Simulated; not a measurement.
**Structure relaxation of CaNi3**

These are results of DFT PBE, scalar-relativistic, plane waves, PAW, not measurements.

CaNi3 was placed on the BiF3 (D0_3) structure type (Fm-3m, No. 225), with Ca in place of Bi, Ni in place of F, at a guessed volume.

Input of the last, converged step (default PAW datasets):

```yaml
crystal:
  lattice:
    - [0.0, 3.0616901412, 3.0616901412]
    - [3.0616901412, 0.0, 3.0616901412]
    - [3.0616901412, 3.0616901412, 0.0]
  atoms:
    - { symbol: Ca, position: [0.0, 0.0, 0.0] }
    - { symbol: Ni, position: [0.5, 0.5, 0.5] }
    - { symbol: Ni, position: [0.25, 0.25, 0.25] }
    - { symbol: Ni, position: [0.75, 0.75, 0.75] }
basis:
  ecutwfc: 420
kpoints:
  mp_grid: { grid: [14, 14, 14] }
hamiltonian:
  xc: pbe
scf:
  occupations: { method: gaussian, width: 0.1 }
output:
  forces: true
  stress: true
  eigenvalues: true
relax:
  adjacent_minimum: "off"
  f_tol: 0.01
  max_steps: 80
  cell: { stress_tol: 0.05 }
```

Launched as:

```bash
dft run input.yaml --threads 1 --pin off --max-ram 2560MiB --backend cpu --events-out ev --progress --plain --runs-dir out
```

The run took 29 s on 1 thread of Intel(R) Xeon(R) 6975P-C (Granite Rapids) (shared host), peak memory 0.49 GiB.

End of the output:

```
SCF converged after 6 iterations
Free energy (F): -19335.101187 eV
Harris-Foulkes:  -19335.101187 eV  (|F-HF|=1.09e-11)
Internal energy: -19335.088476 eV  (E = F + TS)
E sigma→0 (E₀):  -19335.094831 eV
Entropy (-TS):   -0.012711 eV (-3.178 meV/atom)
Fermi energy:    13.633472 eV
--- Per-component energies (eV) ---
  E_band       = -1123.819543
  E_kinetic    = 1134.233906
  E_local      = -12593.255784  (includes V_loc(G=0)·N_el)
  E_nonlocal   = 1989.975203
  E_hartree    = 5257.977303
  E_xc         = -389.723163
  E_vxc        = -496.577862  (∫ρ·V_xc dr)
  E_paw        = -5765.717248  (= ΣΔE_a)
  E_vpaw       = -1674.151505  (= ΣTr[D̂ρ^β])
  E_aug_tail   = 0.001482  (compensation charges beyond the density's cutoff)
  E_ewald      = -8968.580173
  E_smearing   = -0.012711  (= −TS)
  E_closure    = 0.000000  (closes the sum)
  Σ components = -19335.101187   (vs F -19335.101187, Δ=0.00e0)
--- Forces (eV/Å), atoms counted from 1 ---
  atom   1  Ca     0.00000000     0.00000000     0.00000000
  atom   2  Ni     0.00000000     0.00000000     0.00000000
  atom   3  Ni     0.00000000     0.00000000     0.00000000
  atom   4  Ni     0.00000000     0.00000000     0.00000000
  max |Σ_I F_I| component: 1.30e-16 eV/Å
--- Stress (GPa, compression-positive) ---
        0.024957       0.000000       0.000000
        0.000000       0.024957       0.000000
        0.000000       0.000000       0.024957
  P = ⅓ Tr σ = 0.0250 GPa (0.250 kbar)
--- Relaxed structure (2 steps of the walk, 2 accepted, 1 SCFs on fresh bases) ---
  F+E_penalty+E_count = -19335.10118651 eV   max|allowed force component| = 4.487e-16 eV/Å   (the final SCF, on the basis selected at the relaxed cell)
  cell:  # Å, volume = 57.4552 Å³
    - [0.000000, 3.062667, 3.062667]
    - [3.062667, 0.000000, 3.062667]
    - [3.062667, 3.062667, 0.000000]
  atoms:
    - { symbol: Ca, position: [0.000000, 0.000000, 0.000000] }
    - { symbol: Ni, position: [0.500000, 0.500000, 0.500000] }
    - { symbol: Ni, position: [0.250000, 0.250000, 0.250000] }
    - { symbol: Ni, position: [0.75, 0.75, 0.75] }
```

Total energies depend on the potentials used, so only differences within one code and one set of settings carry meaning.

The result has space group Fm-3m (No. 225). Around Ca lie 8 Ni at 2.65 Å and 6 Ni at 3.06 Å; Ni on Wyckoff site b (1 atom of the primitive cell) has 8 Ni at 2.65 Å and 6 Ca at 3.06 Å; Ni on Wyckoff site c (2 atoms of the primitive cell) is coordinated by 4 Ca at 2.65 Å, 4 Ni at 2.65 Å and 6 Ni at 3.06 Å.

Against the elements it lies at 0.23 eV/atom. Formation energies are uncorrected and refer to the elements' standard structures at the same level.

For metals, differences of a few meV/atom aren't resolved.

Symmetry constrained the relaxation, so the result can be a saddle point.